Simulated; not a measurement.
## Eigenvalues along a path: MnAu

```xyz
2
Lattice="3.1953 0.0000 0.0000 0.0000 3.1953 0.0000 0.0000 0.0000 3.2534" Properties=species:S:1:pos:R:3 pbc="T T T"
Mn    1.5976    1.5976    1.6267
Au    0.0000    0.0000    0.0000
```

The cell comes from a relaxation on PAW files under the same functional, begun from a database entry that needn't be the ground state.

Level of theory: DFT with PBE, non-relativistic, in the program; a Γ-centred 13×13×12 k mesh, Fermi–Dirac smearing of 0.05 eV, spin-polarised from start moments Mn1 4 μB. LAPW: all electrons, basis error target 0.5 meV/atom.

This run: no relativity.

Antiferromagnetic order, which Cr and Mn prefer near zero pressure, wasn't tried. The magnetic state is the one reached from the start moments; other orders weren't searched.

Path points, in fractions of the reciprocal vectors: Γ (0.000, 0.000, 0.000), X (0.000, 0.500, 0.000), M (0.500, 0.500, 0.000), Z (0.000, 0.000, 0.500), R (0.000, 0.500, 0.500), A (0.500, 0.500, 0.500). Levels in eV from the Fermi level, spin up; bands 21 to 36, counted from the lowest band of the run. The gap is zero, the pressure 14.54 GPa.

```
# k(1/Å) point b21 b22 b23 b24 b25 b26 b27 b28 b29 b30 b31 b32 b33 b34 b35 b36
0.000 Γ -8.13 -7.12 -7.10 -5.35 -5.35 -5.28 -2.72 -2.65 -1.77 -1.75 -1.75 6.04 6.56 6.56 12.45 12.78
0.246 - -7.88 -7.03 -6.95 -5.41 -5.34 -5.30 -2.77 -2.65 -1.94 -1.94 -1.82 5.14 6.59 7.10 12.37 13.10
0.492 - -7.23 -6.81 -6.44 -5.55 -5.47 -5.17 -3.02 -2.52 -2.32 -2.29 -1.98 2.61 8.05 8.54 12.10 13.07
0.737 - -6.68 -6.57 -5.69 -5.61 -5.50 -5.03 -3.32 -2.64 -2.59 -2.31 -2.16 0.21 10.07 10.55 11.81 13.12
0.983 X -6.49 -6.43 -5.74 -5.67 -4.97 -4.83 -3.45 -2.76 -2.71 -2.24 -1.95 -1.22 11.69 12.23 12.60 12.71
1.229 - -6.46 -6.22 -6.20 -5.82 -5.22 -4.25 -3.26 -2.84 -2.52 -2.14 -1.69 -1.16 9.96 10.45 12.40 12.55
1.475 - -6.86 -6.53 -5.98 -5.68 -5.50 -3.34 -3.00 -2.86 -2.07 -1.91 -1.24 -0.99 7.48 7.74 12.40 12.60
1.721 - -7.31 -6.59 -6.13 -6.05 -4.65 -3.03 -2.54 -2.41 -1.73 -1.69 -0.84 -0.78 5.51 5.61 12.43 12.57
1.966 M -7.46 -6.62 -6.19 -6.19 -4.27 -2.98 -2.43 -1.95 -1.60 -1.60 -0.68 -0.68 4.69 4.72 12.45 12.45
2.314 - -7.17 -6.59 -6.07 -5.93 -4.94 -3.32 -2.61 -2.36 -2.26 -1.95 -1.63 0.73 4.76 7.32 11.97 12.48
2.662 - -6.83 -6.59 -6.05 -5.78 -5.41 -5.11 -2.78 -2.61 -2.59 -2.45 -1.69 3.06 5.06 9.45 11.38 13.04
3.009 - -7.63 -6.91 -6.84 -5.48 -5.39 -5.27 -2.74 -2.69 -2.18 -2.10 -1.74 5.37 5.85 7.08 12.38 14.11
3.357 Γ -8.13 -7.12 -7.10 -5.35 -5.35 -5.28 -2.72 -2.65 -1.77 -1.75 -1.75 6.04 6.56 6.56 12.45 12.78
3.598 - -7.89 -7.04 -6.95 -5.40 -5.40 -5.23 -2.82 -2.61 -1.92 -1.92 -1.83 4.68 7.09 7.09 12.64 13.12
3.840 - -7.27 -6.85 -6.48 -5.50 -5.50 -5.12 -3.07 -2.53 -2.28 -2.28 -1.98 2.24 8.48 8.48 12.30 13.24
4.081 - -6.72 -6.62 -5.60 -5.60 -5.58 -4.99 -3.35 -2.58 -2.58 -2.39 -2.15 -0.06 10.44 10.44 11.98 13.30
4.323 Z -6.53 -6.52 -5.64 -5.64 -4.93 -4.91 -3.48 -2.69 -2.69 -2.22 -2.17 -1.36 11.85 12.55 12.55 12.89
4.568 - -6.54 -6.26 -6.18 -5.71 -5.17 -4.31 -3.30 -2.90 -2.47 -2.12 -1.85 -1.30 9.84 10.32 12.68 12.87
4.814 - -6.84 -6.60 -5.87 -5.62 -5.54 -3.40 -3.10 -2.91 -2.05 -1.91 -1.36 -1.12 7.34 7.60 12.69 12.96
5.060 - -7.29 -6.65 -6.02 -5.97 -4.69 -3.13 -2.62 -2.46 -1.73 -1.70 -0.95 -0.89 5.34 5.45 12.71 12.98
5.306 R -7.44 -6.68 -6.10 -6.07 -4.33 -3.05 -2.52 -1.98 -1.62 -1.61 -0.79 -0.79 4.51 4.55 12.70 12.72
5.552 - -7.34 -6.42 -6.21 -6.17 -4.32 -3.06 -2.45 -2.37 -2.36 -1.98 0.30 0.31 4.51 4.59 11.67 11.99
5.797 - -7.09 -6.45 -6.41 -5.73 -4.30 -3.12 -3.08 -3.06 -2.26 -1.97 2.00 2.01 4.59 4.75 9.41 10.29
6.043 - -6.84 -6.68 -6.63 -4.83 -4.29 -3.49 -3.46 -3.31 -2.04 -1.96 3.93 3.94 4.93 5.21 7.39 8.20
6.289 A -6.78 -6.73 -6.73 -4.30 -4.23 -3.62 -3.58 -3.58 -1.97 -1.93 5.49 5.78 5.78 5.87 6.20 6.20
6.637 - -6.82 -6.63 -6.59 -4.95 -4.65 -3.44 -3.42 -3.08 -2.09 -2.02 2.79 2.80 6.12 6.47 6.61 7.26
6.984 - -6.81 -6.34 -6.06 -5.79 -5.45 -3.33 -3.15 -2.74 -2.54 -2.06 0.27 0.33 7.74 7.82 8.27 8.37
7.332 - -6.34 -6.33 -6.22 -5.91 -5.36 -4.00 -3.14 -2.84 -2.68 -2.08 -1.40 -1.14 9.74 10.22 10.24 10.89
7.679 Z -6.53 -6.52 -5.64 -5.64 -4.93 -4.91 -3.48 -2.69 -2.69 -2.22 -2.17 -1.36 11.85 12.55 12.55 12.89
```

The run behind this (2 atoms in its input) took 2.9 min (wall time) on one thread of Intel Xeon Platinum 8488C (Sapphire Rapids), with a peak memory of 1.3 GiB. The command was `dft run input.yaml --threads 1 --pin off --max-ram 3072MiB --backend cpu --events-out ev --progress --plain --runs-dir out`. The host was shared with other jobs. The program was a development build.
